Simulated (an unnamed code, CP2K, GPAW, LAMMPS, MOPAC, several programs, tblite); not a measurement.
# What each method gives for CdSe (rocksalt)

Rocksalt CdSe, relaxed with r2SCAN in the unnamed code, was computed with several methods. The symmetry is Fm-3m (No. 225, cubic); conventional cell a = 5.686 Å, 22.98 Å³ an atom. Cd has 6 Se at 2.84 Å; Se has 6 Cd at 2.84 Å. Simulation only: spin-unpolarised, and no claim that this is the phase found in nature.

```cif
data_structure
_symmetry_space_group_name_H-M 'P 1'
_symmetry_Int_Tables_number 1
_cell_length_a 4.0205
_cell_length_b 4.0205
_cell_length_c 4.0205
_cell_angle_alpha 60.000
_cell_angle_beta 60.000
_cell_angle_gamma 60.000
_cell_volume 45.96
loop_
_atom_site_label
_atom_site_type_symbol
_atom_site_fract_x
_atom_site_fract_y
_atom_site_fract_z
_atom_site_occupancy
Cd1 Cd 0.00000 0.00000 0.00000 1
Se1 Se 0.50000 0.50000 0.50000 1
```

Gaps and times are for a single point on this cell; volume and bulk modulus come from each method's own relaxation or energy curve at fixed shape. Times are rough, from shared hosts (Arm Neoverse N1), and each method has its own mesh and cell size. PM6 (MOPAC): levels, charges or heat of formation failed a check of plausibility, so no values are given. A star marks a curve whose lowest point is an end point. PM6 (MOPAC), PM7 (MOPAC), GFN1-xTB (tblite), GFN2-xTB (tblite) treat a cluster of cells at its zone centre, which samples few k points: where these miss a band edge, the gap comes out too large for that reason alone. Gaps from k meshes are read at a limited set of points (mesh, symmetry points, PBE's band edges), so each method's own least gap may be somewhat smaller. Force fields have no electrons; where one was fitted to this phase, its volume and modulus reflect the fit. xTB and the PM methods were fitted mostly to molecules, and can miss a solid's gap by electronvolts. Minimal bases can be far off for gaps. d marks a direct gap, i an indirect one (no mark: not told apart), a dash a value that wasn't computed or didn't pass its checks.

```json
{"method": "CdTeZnSeHgS0.sw (LAMMPS)", "kind": "force field", "gap (eV)": "–", "own volume (Å³/atom)": "–", "bulk modulus (GPa)": "–", "atoms computed": "2", "processor time": "–"}
{"method": "CdTeSe.bop.table (LAMMPS)", "kind": "force field", "gap (eV)": "–", "own volume (Å³/atom)": "21.49", "bulk modulus (GPa)": "88", "atoms computed": "2", "processor time": "–"}
{"method": "light PBE (260 eV and a coarse mesh)", "kind": "light plane-wave", "gap (eV)": "overlap 0.39", "own volume (Å³/atom)": "–", "bulk modulus (GPa)": "–", "atoms computed": "2", "processor time": "1.4 s"}
{"method": "PBE", "kind": "semilocal", "gap (eV)": "overlap 0.44", "own volume (Å³/atom)": "23.61", "bulk modulus (GPa)": "59", "atoms computed": "2", "processor time": "3.4 s"}
{"method": "PM7 (MOPAC)", "kind": "semi-empirical", "gap (eV)": "3.55", "own volume (Å³/atom)": "25.06*", "bulk modulus (GPa)": "162*", "atoms computed": "64", "processor time": "–"}
{"method": "GFN1-xTB (tblite)", "kind": "tight binding", "gap (eV)": "0", "own volume (Å³/atom)": "23.61", "bulk modulus (GPa)": "60", "atoms computed": "64", "processor time": "–"}
{"method": "r2SCAN", "kind": "semilocal", "gap (eV)": "0.03 i", "own volume (Å³/atom)": "22.98", "bulk modulus (GPa)": "70", "atoms computed": "2", "processor time": "8.1 s"}
{"method": "GFN2-xTB (tblite)", "kind": "tight binding", "gap (eV)": "0.02", "own volume (Å³/atom)": "–", "bulk modulus (GPa)": "–", "atoms computed": "64", "processor time": "–"}
{"method": "PM6 (MOPAC)", "kind": "semi-empirical", "gap (eV)": "–", "own volume (Å³/atom)": "–", "bulk modulus (GPa)": "–", "atoms computed": "64", "processor time": "–"}
{"method": "PBE/SZV (CP2K)", "kind": "small basis", "gap (eV)": "overlap 0.34", "own volume (Å³/atom)": "25.04*", "bulk modulus (GPa)": "56*", "atoms computed": "2", "processor time": "–"}
{"method": "PBE/single zeta (GPAW)", "kind": "small basis", "gap (eV)": "overlap 0.13", "own volume (Å³/atom)": "–", "bulk modulus (GPa)": "–", "atoms computed": "2", "processor time": "–"}
{"method": "PBE/DZVP (CP2K)", "kind": "small basis", "gap (eV)": "overlap 0.48", "own volume (Å³/atom)": "24.06", "bulk modulus (GPa)": "57", "atoms computed": "2", "processor time": "–"}
```

Volumes against r2SCAN's: CdTeSe.bop.table (LAMMPS) -6.5 %, PBE +2.8 %, GFN1-xTB (tblite) +2.7 %, PBE/DZVP (CP2K) +4.7 %.

Relaxed on its own, the cell leaves this structure with CdTeZnSeHgS0.sw (LAMMPS), so no volume is listed.

With PBE the bands overlap or touch, or nearly. Semilocal functionals can close a real gap, so this doesn't show a metal; small gaps of other methods may in turn close between the points read or with spin-orbit coupling, and the solid may be a semimetal.

Spin-orbit coupling is left out.
